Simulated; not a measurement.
# BaGa2H2: a short molecular-dynamics run

Aim: set BaGa2H2 (a slab, 10 atoms, not relaxed) in motion for 60 steps of 0.25 fs under a Nosé-Hoover thermostat at 300 K, and see how temperature, energy and positions respond.

All numbers below are computed with an electronic-structure code (DFT PBE, plane waves, PAW, scalar-relativistic, no spin polarisation).

## 1. The system as given

The cell holds 10 atoms (Ba2Ga4H4): a = 4.615 Å, b = 4.878 Å, c = 16.466 Å, α = 90.00°, β = 90.00°, γ = 91.14°.

As a file:

```cif
data_structure
_symmetry_space_group_name_H-M 'P 1'
_symmetry_Int_Tables_number 1
_cell_length_a 4.6155
_cell_length_b 4.8776
_cell_length_c 16.4658
_cell_angle_alpha 90.000
_cell_angle_beta 90.000
_cell_angle_gamma 91.144
_cell_volume 370.61
loop_
_atom_site_label
_atom_site_type_symbol
_atom_site_fract_x
_atom_site_fract_y
_atom_site_fract_z
_atom_site_occupancy
H1 H 0.39526 0.14285 0.04315 1
H2 H 0.90026 0.16261 0.26788 1
H3 H 0.90773 0.90457 0.11863 1
H4 H 0.40917 0.98613 0.34569 1
Ba1 Ba 0.40662 0.05008 0.18355 1
Ba2 Ba 0.91362 0.07867 0.42164 1
Ga1 Ga 0.41105 0.44511 0.03831 1
Ga2 Ga 0.93568 0.49134 0.28218 1
Ga3 Ga 0.92876 0.53305 0.11842 1
Ga4 Ga 0.42128 0.58079 0.35117 1
```

## 2. Molecular dynamics

File input.yaml:

```yaml
crystal:
  lattice:
    - [4.615472, 0.0, 0.0]
    - [-0.097369, -4.876666, 0.0]
    - [0.0, 0.0, 16.46583]
  atoms:
    - { symbol: H, position: [0.395262, 0.142854, 0.043149] }
    - { symbol: H, position: [0.900264, 0.162608, 0.267878] }
    - { symbol: H, position: [0.907726, 0.904566, 0.118628] }
    - { symbol: H, position: [0.409173, 0.986127, 0.34569] }
    - { symbol: Ba, position: [0.406621, 0.050079, 0.18355] }
    - { symbol: Ba, position: [0.913621, 0.078667, 0.421637] }
    - { symbol: Ga, position: [0.411054, 0.445111, 0.038306] }
    - { symbol: Ga, position: [0.935678, 0.491339, 0.282176] }
    - { symbol: Ga, position: [0.928763, 0.533049, 0.11842] }
    - { symbol: Ga, position: [0.42128, 0.580793, 0.351169] }
kpoints:
  mp_grid: { grid: [3, 3, 1] }
magnetization:
  spin_polarized: false
scf:
  occupations: { method: fermi_dirac, width: 0.05 }
hamiltonian:
  pseudopotentials: { kind: paw }
  xc: pbe
basis:
  ecutwfc: 420
md:
  timestep: 0.25
  n_steps: 60
  ensemble: nvt_nose_hoover
  temperature: 300.0
  initial_velocities: maxwell_boltzmann
  seed: 516368
```

The run is started by

```bash
$ dft run input.yaml --threads 2 --pin off --max-ram 2560MiB --backend cpu --events-out ev --progress --plain --runs-dir out
```

Output, shortened:

```text
Warning: md: disabling space-group detection — thermal motion breaks the input geometry's symmetry, so no spatial operation reduces the k-mesh or symmetrises the density; time reversal is kept, so that k and −k are solved as one point where they differ and the mesh holds both, and exact [...]
Warning: RAYON_NUM_THREADS=2 ignored (pool sized by the plan → 2); use --threads N
[...]
Pseudopotentials: kind: paw
Pseudopotential: H, paw, valence charge 1, recommended cutoff 420 eV (normal), H.paw
Pseudopotential: Ba, paw, valence charge 10, recommended cutoff 420 eV (normal), Ba.paw
Pseudopotential: Ga, paw, valence charge 13, recommended cutoff 420 eV (normal), Ga.paw
Functional definition: PBE
[...]
Crystal: 10 atoms, lattice volume = 370.615 Å³
Basis set: ecut = 420 eV, 7253 PW (Γ), exchange–correlation on 64×72×240 points (8 copies of the dense FFT grid, shifted against one another)
Bands: 48, of which v1, the nominal top of the filled ones, is band 38 counted from 1 (37 counted from 0)
Symmetry: 1 space group operations
k-points: 5 of 9 (time reversal used)
[...]
SCF iter   1: F=—  HF=-27095.350911 eV  |F-HF|=—  |Δ(HF+E_count)|=         —  Δρ=3.59e-3  dr2=8.50e-1  ethr=1.77e-3  ⟨swp⟩=11.0  Hψ=1229  notcnv=0  defer=1
[...]
md step     0: t =     0.00 fs  T =   300.0 K  F+E_penalty+E_count = -27095.27108747 eV  E_kin = 0.349002 eV  conserved = -27094.92208547 eV  (10 SCF iters)
[...]
md step     2: t =     0.50 fs  T =   331.9 K  F+E_penalty+E_count = -27095.30830812 eV  E_kin = 0.386154 eV  conserved = -27094.92215336 eV  (7 SCF iters)
[...]
md step     3: t =     0.75 fs  T =   351.5 K  F+E_penalty+E_count = -27095.33109981 eV  E_kin = 0.408906 eV  conserved = -27094.92219312 eV  (7 SCF iters)
```

## 3. The log goes on

Output, continued, shortened:

```text
md step     4: t =     1.00 fs  T =   372.7 K  F+E_penalty+E_count = -27095.35584477 eV  E_kin = 0.433608 eV  conserved = -27094.92223404 eV  (7 SCF iters)
[...]
md step    18: t =     4.50 fs  T =   598.5 K  F+E_penalty+E_count = -27095.61922642 eV  E_kin = 0.696290 eV  conserved = -27094.92243407 eV  (3 SCF iters)
[...]
md step    32: t =     8.00 fs  T =   532.3 K  F+E_penalty+E_count = -27095.54396788 eV  E_kin = 0.619247 eV  conserved = -27094.92223514 eV  (2 SCF iters)
[...]
md step    46: t =    11.50 fs  T =   505.7 K  F+E_penalty+E_count = -27095.51608360 eV  E_kin = 0.588300 eV  conserved = -27094.92235071 eV  (2 SCF iters)
[...]
md step    59: t =    14.75 fs  T =   443.7 K  F+E_penalty+E_count = -27095.44715379 eV  E_kin = 0.516170 eV  conserved = -27094.92218656 eV  (3 SCF iters)
[...]
md step    60: t =    15.00 fs  T =   442.1 K  F+E_penalty+E_count = -27095.44557796 eV  E_kin = 0.514349 eV  conserved = -27094.92216615 eV  (6 SCF iters)
SCF converged after 6 iterations
Free energy (F): -27095.445578 eV
[...]
E sigma→0 (E₀):  -27095.436317 eV
Entropy (-TS):   -0.018523 eV (-1.852 meV/atom)
Fermi energy:    2.396761 eV
[...]
--- Forces (eV/Å), atoms counted from 1 ---
  atom   1  H      0.05234480    -1.20640321     0.54830885
  atom   2  H     -0.01847237    -0.44992870    -0.39215925
  atom   3  H      0.00072372     0.30092297     0.17873170
  atom   4  H     -0.00647499    -1.74692880     0.00876590
  atom   5  Ba     0.17650397     0.58401861    -0.18596876
  atom   6  Ba    -0.01103001     0.61144937     0.87804831
  atom   7  Ga    -0.09259929     0.76286064    -0.05108110
  atom   8  Ga    -0.57441614    -0.45420313    -1.23563900
[...]
--- MD trajectory: 60 steps, t = 0.0 → 15.0 fs ---
  final state: T = 442.1 K   F+E_penalty+E_count = -27095.44557796 eV   E_kin = 0.514349 eV
  conserved energy: peak-to-peak 3.682e-4 eV (3.682e-5 eV/atom) over 15.0 fs
```

Wall time 92 s (2 threads of Intel Xeon 6975P-C (Granite Rapids), shared host); peak memory 0.68 GiB.

## 4. The trajectory

The trajectory, every 3 steps (energies from step 0); msd is the mean square displacement from the start, the centre of mass held:

```csv
time (fs),T (K),potential energy change (meV/atom),conserved energy change (meV/atom),msd H (Å²),msd Ga (Å²),msd Ba (Å²)
0.0,300,0.0,0.00,0.000,0.000,0.000
0.8,351,-6.0,-0.01,0.000,0.000,0.000
1.5,418,-13.7,-0.02,0.002,0.000,0.000
2.2,485,-21.5,-0.03,0.005,0.000,0.000
3.0,541,-28.0,-0.04,0.010,0.000,0.000
3.8,579,-32.5,-0.04,0.017,0.000,0.000
4.5,599,-34.8,-0.03,0.027,0.000,0.000
5.2,600,-35.1,-0.03,0.039,0.000,0.000
6.0,589,-33.7,-0.03,0.053,0.000,0.000
6.8,569,-31.4,-0.02,0.069,0.001,0.000
7.5,546,-28.8,-0.02,0.086,0.001,0.000
8.2,526,-26.6,-0.01,0.103,0.001,0.000
9.0,514,-25.2,-0.01,0.120,0.001,0.000
9.8,508,-24.7,-0.02,0.137,0.001,0.000
10.5,508,-24.6,-0.02,0.153,0.001,0.000
11.2,507,-24.6,-0.03,0.169,0.002,0.001
12.0,501,-24.0,-0.03,0.183,0.002,0.001
12.8,488,-22.6,-0.03,0.196,0.002,0.001
13.5,470,-20.5,-0.02,0.208,0.002,0.001
14.2,451,-18.5,-0.01,0.217,0.002,0.001
15.0,442,-17.4,-0.01,0.224,0.003,0.001
```

time (fs), T (K) and a bar:
```
      0.0        300 
      0.8        351 #####
      1.2        395 #########
      2.0        463 ################
      2.5        505 ####################
      3.2        556 ##########################
      4.0        588 #############################
      4.5        599 ##############################
      5.2        600 ##############################
      5.8        594 #############################
      6.5        576 ############################
      7.2        553 #########################
      7.8        539 ########################
      8.5        521 ######################
      9.2        511 #####################
      9.8        508 #####################
     10.5        508 #####################
     11.0        508 #####################
     11.8        504 ####################
     12.5        493 ###################
     13.0        482 ##################
     13.8        463 ################
     14.2        451 ###############
     15.0        442 ##############
```

## 5. Snapshots as a file

Positions (Å) and forces (eV/Å):

```xyz
10
Lattice="4.615 0.000 0.000 -0.097 -4.877 0.000 0.000 0.000 16.466" Properties=species:S:1:pos:R:3:forces:R:3 pbc="T T T" time_fs=2.0 T=463 dE=-0.1903
H     1.817   -0.624    0.653   -0.043    1.082   -0.713
H     4.148   -0.787    4.415    0.045    0.481    0.285
H     4.103   -4.345    1.933    0.089    0.415    0.058
H     1.789   -4.820    5.693    0.075    0.778    0.179
Ba    1.870   -0.247    3.024    0.176    0.642    0.232
Ba    4.210   -0.381    6.938   -0.017    0.535    0.129
Ga    1.863   -2.172    0.635    0.233   -1.340    0.888
Ga    4.272   -2.392    4.648   -0.426   -1.196   -1.063
Ga    4.230   -2.600    1.953   -0.399   -1.019   -0.680
Ga    1.884   -2.835    5.778    0.267   -0.378    0.685
10
Lattice="4.615 0.000 0.000 -0.097 -4.877 0.000 0.000 0.000 16.466" Properties=species:S:1:pos:R:3:forces:R:3 pbc="T T T" time_fs=3.8 T=579 dE=-0.3254
H     1.821   -0.526    0.580   -0.013   -0.006   -0.554
H     4.157   -0.766    4.428    0.042    0.358    0.277
H     4.107   -4.275    1.918    0.062    0.005    0.057
H     1.788   -4.806    5.699    0.077    0.770    0.146
Ba    1.869   -0.249    3.026    0.165    0.622    0.107
Ba    4.210   -0.379    6.934   -0.019    0.535    0.183
Ga    1.872   -2.175    0.639    0.180   -0.252    0.823
Ga    4.272   -2.390    4.650   -0.459   -1.086   -1.128
Ga    4.226   -2.601    1.956   -0.330   -0.602   -0.620
Ga    1.880   -2.838    5.775    0.295   -0.344    0.709
10
Lattice="4.615 0.000 0.000 -0.097 -4.877 0.000 0.000 0.000 16.466" Properties=species:S:1:pos:R:3:forces:R:3 pbc="T T T" time_fs=5.5 T=598 dE=-0.3477
H     1.825   -0.426    0.491    0.009   -0.690   -0.312
H     4.167   -0.736    4.449    0.042    0.169    0.253
H     4.113   -4.204    1.903    0.020   -0.589    0.039
H     1.789   -4.769    5.710    0.075    0.737    0.103
Ba    1.868   -0.250    3.028    0.157    0.609   -0.023
Ba    4.210   -0.377    6.930   -0.020    0.536    0.260
Ga    1.880   -2.177    0.643    0.136    0.418    0.684
Ga    4.273   -2.387    4.651   -0.494   -0.915   -1.202
Ga    4.222   -2.602    1.958   -0.248    0.013   -0.535
Ga    1.877   -2.841    5.772    0.323   -0.288    0.733
10
Lattice="4.615 0.000 0.000 -0.097 -4.877 0.000 0.000 0.000 16.466" Properties=species:S:1:pos:R:3:forces:R:3 pbc="T T T" time_fs=7.5 T=546 dE=-0.2884
H     1.830   -0.337    0.379    0.026   -1.050   -0.037
H     4.180   -0.695    4.481    0.038   -0.059    0.185
H     4.120   -4.146    1.889   -0.025   -1.258    0.006
H     1.794   -4.701    5.725    0.069    0.620    0.052
Ba    1.867   -0.252    3.031    0.153    0.603   -0.140
Ba    4.211   -0.375    6.926   -0.019    0.540    0.375
Ga    1.890   -2.179    0.649    0.092    0.744    0.505
Ga    4.273   -2.385    4.651   -0.530   -0.717   -1.273
Ga    4.217   -2.603    1.960   -0.159    0.732   -0.428
Ga    1.873   -2.845    5.769    0.355   -0.155    0.754
10
Lattice="4.615 0.000 0.000 -0.097 -4.877 0.000 0.000 0.000 16.466" Properties=species:S:1:pos:R:3:forces:R:3 pbc="T T T" time_fs=9.5 T=510 dE=-0.2476
H     1.835   -0.287    0.266    0.039   -1.176    0.188
H     4.195   -0.657    4.521    0.027   -0.249    0.063
H     4.126   -4.135    1.874   -0.036   -1.403    0.000
H     1.800   -4.609    5.743    0.054    0.314    0.010
Ba    1.866   -0.254    3.033    0.154    0.600   -0.200
Ba    4.211   -0.372    6.922   -0.017    0.553    0.511
Ga    1.900   -2.182    0.654    0.047    0.826    0.331
Ga    4.273   -2.383    4.651   -0.556   -0.564   -1.307
Ga    4.212   -2.604    1.962   -0.103    0.958   -0.358
Ga    1.869   -2.848    5.767    0.391    0.141    0.762
10
Lattice="4.615 0.000 0.000 -0.097 -4.877 0.000 0.000 0.000 16.466" Properties=species:S:1:pos:R:3:forces:R:3 pbc="T T T" time_fs=11.2 T=507 dE=-0.2461
H     1.842   -0.280    0.172    0.047   -1.216    0.343
H     4.209   -0.630    4.557    0.014   -0.366   -0.082
H     4.131   -4.167    1.862   -0.019   -0.960    0.041
H     1.808   -4.520    5.759    0.033   -0.212   -0.010
Ba    1.865   -0.255    3.035    0.159    0.595   -0.216
Ba    4.211   -0.370    6.918   -0.015    0.572    0.638
Ga    1.909   -2.183    0.659    0.003    0.826    0.188
Ga    4.272   -2.382    4.650   -0.569   -0.478   -1.303
Ga    4.207   -2.604    1.964   -0.079    0.603   -0.358
Ga    1.866   -2.851    5.765    0.425    0.636    0.758
10
Lattice="4.615 0.000 0.000 -0.097 -4.877 0.000 0.000 0.000 16.466" Properties=species:S:1:pos:R:3:forces:R:3 pbc="T T T" time_fs=13.0 T=482 dE=-0.2193
H     1.849   -0.309    0.088    0.052   -1.231    0.463
H     4.223   -0.615    4.591   -0.001   -0.433   -0.238
H     4.135   -4.227    1.850   -0.002   -0.307    0.109
H     1.817   -4.437    5.774    0.010   -0.981   -0.010
Ba    1.864   -0.257    3.037    0.166    0.588   -0.209
Ba    4.212   -0.367    6.915   -0.013    0.592    0.761
Ga    1.917   -2.184    0.664   -0.042    0.809    0.060
Ga    4.272   -2.381    4.649   -0.575   -0.439   -1.276
Ga    4.203   -2.604    1.966   -0.053    0.038   -0.400
Ga    1.864   -2.854    5.764    0.458    1.364    0.741
10
Lattice="4.615 0.000 0.000 -0.097 -4.877 0.000 0.000 0.000 16.466" Properties=species:S:1:pos:R:3:forces:R:3 pbc="T T T" time_fs=15.0 T=442 dE=-0.1745
H     1.860   -0.386    0.010    0.052   -1.206    0.548
H     4.239   -0.612    4.621   -0.018   -0.450   -0.392
H     4.139   -4.306    1.842    0.001    0.301    0.179
H     1.827   -4.379    5.792   -0.006   -1.747    0.009
Ba    1.863   -0.258    3.039    0.177    0.584   -0.186
Ba    4.212   -0.364    6.911   -0.011    0.611    0.878
Ga    1.927   -2.185    0.670   -0.093    0.763   -0.051
Ga    4.271   -2.380    4.647   -0.574   -0.454   -1.236
Ga    4.197   -2.604    1.967   -0.007   -0.494   -0.458
Ga    1.861   -2.857    5.762    0.480    2.092    0.709
```

## 6. Summary of results

| quantity | value |
| --- | --- |
| length | 60 steps of 0.25 fs |
| temperature, first and last step | 300 and 442 K |
| temperature, second half | mean 497 K, from 442 to 546 K |
| potential energy, second half | -23 meV/atom from the start |
| largest change of the conserved energy | 0.04 meV/atom |
| mean square displacement, second half | H 0.164, Ga 0.002, Ba 0.001 Å² |

**Reading.** Against a set 300 K the second half averages 497 K, going from 546 to 442 K over that half; the potential energy of that half lies 23 meV/atom under the start, so the atoms have moved to lower-lying arrangements, and the energy set free heats the cell. The conserved energy strays from its start by at most 0.04 meV/atom, under 0.1 % of the mean kinetic energy, which is good for a step of 0.25 fs. The farthest move is 0.77 Å against a mean nearest distance of 1.8 Å: a large displacement, and the run is too short to tell whether atoms leave their places. Averages from a run of 15 fs with 10 atoms are rough. The nuclei move classically, without zero-point motion, which matters most for hydrogen.
